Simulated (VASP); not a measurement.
# Ag (Im-3m) in VASP: further runs, part 2 of 2

VASP 6.6.1.

## 4. Single point, r2SCAN

This run uses another cell than the first one: it holds 3 atoms, not 1.

POSCAR reads:

```
Ag
1.0
    3.7816700517      0.0000000000      0.0000000000
   -1.8908350259      3.2750223335      0.0000000000
    0.0000000000      0.0000000000      4.2904312645
Ag
3
Direct
    0.2254000000      0.0000000000      0.3333333333
    0.0000000000      0.2254000000      0.6666666667
    0.7746000000      0.7746000000      0.0000000000
```

INCAR.step1 reads:

```
SYSTEM = Ag
ALGO     = Normal         ! electronic algorithm
EDIFF    = 1E-4           ! SCF threshold, eV
ENCUT    = 520            ! plane-wave cutoff, eV
GGA      = PE             ! functional
ISMEAR   = 0              ! smearing method
LASPH    = .True.         ! aspherical terms in the spheres
LCHARG   = .False.        ! write CHGCAR
LREAL    = .False.        ! projectors in reciprocal space
LWAVE    = .True.         ! write WAVECAR
NBANDS   = 24             ! bands
NELM     = 100            ! most SCF steps
PREC     = Accurate       ! precision mode
SIGMA    = 0.1            ! smearing width, eV
```

INCAR.step2 reads:

```
SYSTEM = Ag
ALGO     = Normal         ! electronic algorithm
EDIFF    = 1E-6           ! SCF threshold, eV
ENCUT    = 520            ! plane-wave cutoff, eV
ISIF     = 2              ! what is computed and relaxed
ISMEAR   = 0              ! smearing method
ISTART   = 1            
LASPH    = .True.         ! aspherical terms in the spheres
LCHARG   = .False.        ! write CHGCAR
LMIXTAU  = .True.       
LREAL    = .False.        ! projectors in reciprocal space
LWAVE    = .False.        ! write WAVECAR
METAGGA  = R2SCAN         ! meta-GGA
NBANDS   = 24             ! bands
NELM     = 100            ! most SCF steps
PREC     = Accurate       ! precision mode
SIGMA    = 0.1            ! smearing width, eV
```

KPOINTS reads:

```
k-points
0
Gamma
  6 6 4
  0 0 0
```

Potentials or basis: VASP PAW PBE potentials, release 64 (Ag).

Started as:

```console
> cat potpaw_PBE.64/Ag/POTCAR > POTCAR
> cp INCAR.step1 INCAR
> mpirun -np 1 vasp_std > vasp.out
> cp INCAR.step2 INCAR
> mpirun -np 1 vasp_std > vasp.out
```

OUTCAR:

```text
SYSTEM = Ag
   EDIFF = 1E-6
   ENCUT = 520
   ISIF = 2
   ISMEAR = 0
   ISTART = 1
   LASPH = .True.
   LREAL = .False.
   METAGGA = R2SCAN
   NELM = 100
   PREC = Accurate

 ion  position               nearest neighbor table
   1  0.225  0.000  0.333-   3 2.06   2 2.06   3 2.98   3 2.98   2 2.98   2 2.98   2 3.22   3 3.22

   2  0.000  0.225  0.667-   3 2.06   1 2.06   3 2.98   3 2.98   1 2.98   1 2.98   1 3.22   3 3.22

   3  0.775  0.775  0.000-   1 2.06   2 2.06   2 2.98   1 2.98   1 2.98   2 2.98   1 3.22   2 3.22

  LATTYP: Found a hexagonal cell.
 ALAT       =     3.7816700517
 C/A-ratio  =     1.1345334749

  Lattice vectors:

 A1 = (   3.7816700517,   0.0000000000,   0.0000000000)
 A2 = (  -1.8908350259,   3.2750223335,   0.0000000000)
 A3 = (   0.0000000000,   0.0000000000,   4.2904312645)

Analysis of symmetry for initial positions (statically):
=====================================================================
 Subroutine PRICEL returns:
 Original cell was already a primitive cell.

[... 169 lines left out ...]
  free energy    TOTEN  =       -55.62544400 eV

  energy without entropy =      -55.62350870  energy(sigma->0) =      -55.62447635

 E-fermi :   8.2285     XC(G=0): -12.4611

 val. band max:        8.0238002859   @ k =   0.0000   0.1667   0.2500
 cond. band min:       8.3284563643   @ k =  -0.1667   0.5000   0.2500
 fundamental gap:      0.3046560784
 Fermi energy:         8.2285484948

 k-point     1 :       0.0000    0.0000    0.0000
  band No.  band energies     occupation
      1      -0.2899      2.00000
      2      -0.2899      2.00000
      3       0.4034      2.00000
      4       0.4480      2.00000
      5       0.4640      2.00000
      6       0.4640      2.00000
[... 637 lines left out ...]
     23      24.9417      0.00000
     24      24.9417      0.00000

------------------------ aborting loop because EDIFF is reached ----------------------------------------

  FORCE on cell =-STRESS in cart. coord.  units (eV):
  Direction    XX          YY          ZZ          XY          YZ          ZX
  --------------------------------------------------------------------------------------
  -------------------------------------------------------------------------------------
  Total       17.9777586     17.9777586     35.9140344     -0.0000000      0.0000000      0.0000000
  in kB      542.0598957    542.0598957   1082.8690177     -0.0000000      0.0000000      0.0000000
  external PRESSURE =     722.3296030 kB  Pullay stress =       0.0000000 kB

 VOLUME and BASIS-vectors are now :
 -----------------------------------------------------------------------------
  energy-cutoff  :      520.00
  volume of cell :       53.14
      direct lattice vectors                 reciprocal lattice vectors
     3.781670052  0.000000000  0.000000000     0.264433435  0.152670715  0.000000000
    -1.890835026  3.275022333  0.000000000     0.000000000  0.305341429  0.000000000
     0.000000000  0.000000000  4.290431264     0.000000000  0.000000000  0.233076802

 POSITION                                       TOTAL-FORCE (eV/Angst)
 -----------------------------------------------------------------------------------
      0.85239      0.00000      1.43014        15.593828      0.000000      0.000000
     -0.42619      0.73819      2.86029        -7.796914     13.504652     -0.000000
      1.46464      2.53683      0.00000        -7.796914    -13.504652     -0.000000
 -----------------------------------------------------------------------------------
    total drift:                                0.000040      0.000069     -0.000000

  FREE ENERGIE OF THE ION-ELECTRON SYSTEM (eV)
  ---------------------------------------------------
  free  energy   TOTEN  =       -55.6254439979 eV

  energy  without entropy=      -55.6235086997  energy(sigma->0) =      -55.62447635
```

OUTCAR.step1:

```text
SYSTEM = Ag
   EDIFF = 1E-4
   ENCUT = 520
   GGA = PE
   ISMEAR = 0
   LASPH = .True.
   LREAL = .False.
   NELM = 100
[... 873 lines left out ...]
      0.85239      0.00000      1.43014        15.507528      0.000000      0.000000
     -0.42619      0.73819      2.86029        -7.753764     13.429913     -0.000000
      1.46464      2.53683      0.00000        -7.753764    -13.429913     -0.000000
 -----------------------------------------------------------------------------------
    total drift:                                0.000003      0.000004     -0.000000

  FREE ENERGIE OF THE ION-ELECTRON SYSTEM (eV)
  ---------------------------------------------------
  free  energy   TOTEN  =         0.3952822154 eV

  energy  without entropy=        0.3973761460  energy(sigma->0) =        0.39632918
```

Wall time 67 s (1 thread of Intel Xeon Platinum 8488C (Sapphire Rapids), shared host); peak memory 0.17 GiB.

What came out:

| Property | Result |
| --- | --- |
| Free energy | -55.6254 eV |
| Pressure | 72.2 GPa |
| Largest force | 15.594 eV/Å |
| Band gap on the k mesh | none (metal or under the smearing width) |

Forces in eV/Å, atoms in the order of the input:
```
Ag   15.594   0.000   0.000
Ag   -7.797  13.505   0.000
Ag   -7.797 -13.505   0.000
```

Levels at points of the mesh, in eV from the Fermi level:
```tsv
k point	band 14	band 15	band 16	band 17	band 18	band 19	band 20	band 21
(0.00, 0.00, 0.00)	-2.89	-2.70	-2.13	3.21	3.21	9.07	9.43	9.43
(0.50, 0.00, 0.00)	-3.35	-2.43	-2.09	-1.75	4.67	5.20	6.90	7.42
(0.00, 0.00, 0.50)	-3.18	-2.70	-1.80	-1.80	9.57	9.57	9.69	11.17
(0.50, 0.00, 0.50)	-2.84	-2.59	-1.14	-0.26	0.63	1.72	6.64	7.43
```

Caveat: the k mesh is coarse (spacing up to 0.37 Å⁻¹), so the values aren't converged; the pressure on the cell as given is tens of GPa; the PAW data sets were made with another functional, which shifts forces and pressure a little.

## 5. Single point, r2SCAN

This run uses another cell than the first one: it holds 2 atoms, not 1.

POSCAR reads:

```
Ag
1.0
    0.0000000000      3.0452321815      3.0452321815
    3.0452321815      0.0000000000      3.0452321815
    3.0452321815      3.0452321815      0.0000000000
Ag
2
Direct
    0.5000000000      0.5000000000      0.5000000000
    0.7500000000      0.7500000000      0.7500000000
```

INCAR.step1 reads:

```
SYSTEM = Ag
PREC = Accurate ; ENCUT = 520
ISMEAR = 0 ; SIGMA = 0.1
LREAL = .False. ; LASPH = .True.
NELM = 100 ; NBANDS = 18
GGA = PE ; ALGO = Normal
EDIFF = 1E-4 ; LWAVE = .True.
LCHARG = .False.
```

INCAR.step2 reads:

```
SYSTEM = Ag
PREC = Accurate ; ENCUT = 520
EDIFF = 1E-6 ; ISMEAR = 0
SIGMA = 0.1 ; LREAL = .False.
LASPH = .True. ; NELM = 100
ALGO = Normal ; ISIF = 2
LWAVE = .False. ; LCHARG = .True.
METAGGA = R2SCAN ; LMIXTAU = .True.
LELF = .True. ; LVHAR = .True.
NBANDS = 18 ; ISTART = 1
```

KPOINTS reads:

```
Automatic mesh
0
Gamma
  6 6 6
  0 0 0
```

Started as:

```console
> cat potpaw_PBE.64/Ag/POTCAR > POTCAR
> cp INCAR.step1 INCAR
> mpirun -np 1 vasp_std > vasp.out
> cp INCAR.step2 INCAR
> mpirun -np 1 vasp_std > vasp.out
```

Wall time 27 s (1 thread of Intel Xeon Platinum 8488C (Sapphire Rapids), shared host); peak memory 0.18 GiB.

It converged, with:

```yaml
Free_energy: -40.9588 eV
Pressure: 0.4 GPa
Band_gap_on_the_k_mesh: none (metal or under the smearing width)
```

Levels at points of the mesh, in eV from the Fermi level:
| k point | band 7 | band 8 | band 9 | band 10 | band 11 | band 12 | band 13 | band 14 | band 15 | band 16 |
| --- | --- | --- | --- | --- | --- | --- | --- | --- | --- | --- |
| (0.00, 0.00, 0.00) | -3.82 | -3.82 | -3.82 | -3.20 | -3.20 | 8.93 | 8.93 | 8.93 | 9.52 | 9.52 |
| (0.50, 0.00, 0.00) | -3.71 | -3.71 | -3.24 | -3.24 | -1.21 | -0.97 | 6.34 | 6.34 | 9.21 | 9.53 |
| (0.50, 0.50, 0.00) | -4.09 | -4.09 | -3.13 | -3.13 | -0.13 | -0.13 | 3.40 | 3.40 | 7.05 | 7.05 |

Caveat: the PAW data sets were made with another functional, which shifts forces and pressure a little.

## 6. Relaxation of cell and atoms, r2SCAN

This run uses another cell than the first one: it holds 2 atoms, not 1.

POSCAR reads:

```
Ag
1.0
    0.0000000000      2.7070612243      2.7070612243
    2.7070612243      0.0000000000      2.7070612243
    2.7070612243      2.7070612243      0.0000000000
Ag
2
Direct
    0.5000000000      0.5000000000      0.5000000000
    0.7500000000      0.7500000000      0.7500000000
```

INCAR.step1 reads:

```
SYSTEM = Ag
PREC = Accurate
ENCUT = 600
ISMEAR = 0
SIGMA = 0.1
LREAL = .FALSE.
LASPH = .TRUE.
NELM = 100
GGA = PE
ALGO = Normal
EDIFF = 1E-4
LWAVE = .TRUE.
LCHARG = .FALSE.
```

INCAR.step2 reads:

```
SYSTEM = Ag
PREC = Accurate
ENCUT = 600
EDIFF = 1E-6
ISMEAR = 0
SIGMA = 0.1
LREAL = .FALSE.
LASPH = .TRUE.
NELM = 100
ALGO = Normal
ISIF = 3
LWAVE = .FALSE.
LCHARG = .FALSE.
METAGGA = R2SCAN
LMIXTAU = .TRUE.
IBRION = 2
NSW = 90
EDIFFG = -0.04
ISTART = 1
```

KPOINTS reads:

```
Automatic mesh
0
G
  6 6 6
  0 0 0
```

Potentials or basis: VASP PAW PBE potentials, release 64 (Ag).

Started as:

```console
> cat potpaw_PBE.64/Ag/POTCAR > POTCAR
> cp INCAR.step1 INCAR
> mpirun -np 1 vasp_std > vasp.out
> cp INCAR.step2 INCAR
> mpirun -np 1 vasp_std > vasp.out
```

Wall time 1.8 min (1 thread of Intel Xeon Platinum 8488C (Sapphire Rapids), shared host); peak memory 0.19 GiB.

Results (log left out):

| Item | Value |
| --- | --- |
| Free energy | -40.9524 eV |
| Relaxed volume | 28.66 Å³/atom |
| Relaxed cell | a = 4.328 Å, b = 4.328 Å, c = 4.328 Å, α = 60.00°, β = 60.00°, γ = 60.00° |
| Space group after relaxing (to 0.05 Å) | Fd-3m (No. 227) |
| Energy gained by relaxing | 691.8 meV/atom |
| Ionic steps | 4 |
| Pressure after relaxing | -0.2 GPa |
| Band gap on the k mesh | none (metal or under the smearing width) |

Step by step:
| step | energy change (eV) | largest force (eV/Å) | pressure (GPa) | volume (Å³) |
| --- | --- | --- | --- | --- |
| 1 | 0.0000 | 0.0000 | 37.52 | 39.68 |
| 2 | -1.0682 | 0.0000 | -5.05 | 72.77 |
| 3 | -1.3831 | 0.0000 | 0.38 | 56.50 |
| 4 | -1.3835 | 0.0000 | -0.18 | 57.32 |

Final structure:
```
Ag
1.0
     0.00000    3.06025    3.06025
     3.06025    0.00000    3.06025
     3.06025    3.06025    0.00000
Ag
2
Direct
  0.50000 0.50000 0.50000
  0.75000 0.75000 0.75000
```

Levels at points of the mesh, in eV from the Fermi level:
```tsv
k point	band 9	band 10	band 11	band 12	band 13	band 14
(0.00, 0.00, 0.00)	-3.81	-3.21	-3.21	8.82	8.82	8.82
(0.50, 0.00, 0.00)	-3.25	-3.25	-1.22	-0.94	6.27	6.27
(0.50, 0.50, 0.00)	-3.13	-3.13	-0.14	-0.14	3.39	3.39
```

Caveat: the volume moved by over 15 % at a fixed basis, so the end points are rough; the PAW data sets were made with another functional, which shifts forces and pressure a little.

## 7. Overview

```tsv
task	cell	k mesh	cutoff (eV)	mesh quality	gap on the mesh (eV)	pressure (GPa)	relaxed volume (Å³/atom)
single point	Im-3m, 17.43 Å³/atom	9 × 9 × 9	520	not flagged	none	0.1	-
relaxation of cell and atoms	relaxed	9 × 9 × 9	600	not flagged	none	0.2	17.42
single point	P3_121, 17.71 Å³/atom	6 × 6 × 4	520	coarse	none	72.2	-
single point	Fd-3m, 28.24 Å³/atom	6 × 6 × 6	520	not flagged	none	0.4	-
relaxation of cell and atoms	relaxed	6 × 6 × 6	600	not flagged	none	-0.2	28.66
```

Alike in all rows: level r2SCAN; potentials or basis VASP PAW PBE potentials, release 64 (Ag); no spin polarisation; smearing gaussian 0.1 eV.

Caveats: some runs use coarse meshes; the PAW data sets were made with another functional, which shifts forces and pressure a little; the pressure on the cell as given is tens of GPa (some runs); the volume moved by over 15 % at a fixed basis, so the end points are rough (some runs).

Absolute energies hang on the potentials; compare differences alone.
